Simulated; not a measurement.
Elements on the sites of an ideal bcc lattice, at a guessed lattice constant:

```
CELL_PARAMETERS angstrom
-3.44541 -3.44541 3.44541
-3.44541 3.44541 -3.44541
1.72271 -5.16812 -5.16812
ATOMIC_POSITIONS crystal
Be 0.16667 0.66667 0.66667
Be 0.66667 0.16667 0.66667
Be 0.33333 0.33333 0.33333
Al 0.66667 0.66667 0.66667
Al 0.83333 0.33333 0.33333
Al 0.50000 0.00000 0.00000
Ca 0.16667 0.16667 0.66667
Ca 0.33333 0.83333 0.33333
Ca 0.00000 0.50000 0.00000
Zn 0.83333 0.83333 0.33333
Zn 0.50000 0.50000 0.00000
Zn 0.00000 0.00000 0.00000
```

Cell and atoms were relaxed without symmetry on coarser meshes and computed once more. All numbers below come from an electronic-structure code, DFT PBE, scalar-relativistic, plane waves, PAW.

Settings: cutoff 420 eV, Γ-centred mesh 5×6×6 on the computed 12-atom cell, Gaussian smearing of 0.10 eV; no spin polarisation.

The relaxation ran on 3×3×2 (shifted) and then 4×4×3 k points with a smearing of 0.1 eV, from sites shaken by 0.02 Å.

What does the relaxation give?

A volume of 18.85 Å³/atom and no gap on the mesh. It lies 0.04 eV/atom below the elements' standard states (static lattices, no corrections for gases). The atoms leave their sites by 0.99 Å (root mean square) and 1.48 Å at most, and the cell stretches by up to 20.2 % at fixed volume, so the lattice hasn't survived.

```yaml
crystal:
  lattice:
    - [-2.85674, -3.60356, 3.81638]
    - [-3.36952, 3.49038, -4.45262]
    - [1.01711, -4.35204, -5.06712]
  atoms:
    - { symbol: Be, position: [0.14843, 0.60902, 0.68811] }
    - { symbol: Be, position: [0.70611, 0.33073, 0.59353] }
    - { symbol: Be, position: [0.41992, 0.37248, 0.32186] }
    - { symbol: Al, position: [0.52569, 0.59067, 0.62735] }
    - { symbol: Al, position: [0.04512, 0.39728, 0.38753] }
    - { symbol: Al, position: [0.58660, 0.95897, 0.82265] }
    - { symbol: Ca, position: [0.12792, 0.07293, 0.70729] }
    - { symbol: Ca, position: [0.46309, 0.92830, 0.30436] }
    - { symbol: Ca, position: [0.79689, 0.48947, 0.99811] }
    - { symbol: Zn, position: [0.87240, 0.69080, 0.39257] }
    - { symbol: Zn, position: [0.30531, 0.49984, 0.00232] }
    - { symbol: Zn, position: [0.99636, 0.06244, 0.15738] }
```

Cost: 2 runs of about 18 core-minutes in all (earlier runs that led there not counted), on Intel Xeon Processor @ 2.50GHz (Skylake/Cascade Lake) (shared hosts).